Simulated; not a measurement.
**F started on an O site in α-quartz SiO2, 72 atoms, charge −1**

All numbers come from an electronic-structure code (PAW, plane waves, no spin–orbit coupling) at the single k point (¼, ¼, ¼) without its symmetry partners. The atoms were relaxed with PBEsol in a fixed cell; other functionals are single points on those atoms unless said otherwise. The valence top and gap of the host come from its small cell on a dense mesh, with the band extrema sought between the mesh points, lined up by the mean potential, PBEsol gap 5.72 eV, HSE06 gap 7.67 eV. The charge correction uses an assumed dielectric constant of 4.5.

Cell: a = 9.902 Å, b = 9.902 Å, c = 10.886 Å, α = 90.00°, β = 90.00°, γ = 120.00°.

Nearest atoms after relaxation, from the placed atom (for vacancies from the middle of the vacant sites): Si at 1.72 Å, O at 2.39 Å, O at 2.50 Å, O at 2.53 Å, Si at 2.61 Å, Si at 2.65 Å, O at 2.70 Å, O at 2.83 Å.

Chemical potentials μ are those of reference phases of the elements at zero temperature by the same functional (the usual solids, diamond for C, grey Sn, and the molecules H2, N2, O2, F2, Cl2, Br2 and S8).

```
functional  E(defect) − E(host) − Σ nμ + q·E_VBM (eV)  monopole (eV)  alignment (eV)  formation energy at E_F = VBM (eV)  moment (μB)             wall time, shared host
    PBEsol                                       6.04           0.47           -0.10                                6.41  0 (no spin)  24 s on NVIDIA GB300 (relaxation)
     HSE06                                       7.54           0.47           -0.10                                7.91  0 (no spin)               17 s on NVIDIA GB300
```

HSE06 one-electron levels near the gap (the ten most localised at most), from the host's valence top, not corrected for the charge's images:

```
level (eV)  spin  filling  atoms sharing it  element of the atom with most weight
     -0.29  both     2.00              34.4                                spread
     -0.28  both     2.00              39.2                                spread
     -0.20  both     2.00              36.9                                spread
     -0.18  both     2.00              26.6                                spread
     -0.14  both     2.00              17.6                                     O
     -0.08  both     2.00              19.7                                     O
      0.23  both     2.00               5.4                                     O
      0.42  both     2.00               4.1                                     O
      1.99  both     2.00               6.0                                    Si
```

All elements are taken at their own reference at once; growth conditions shift these energies, within the limits that competing phases set.

One k point and a cell of this size can leave errors of several tenths of an eV in such numbers.
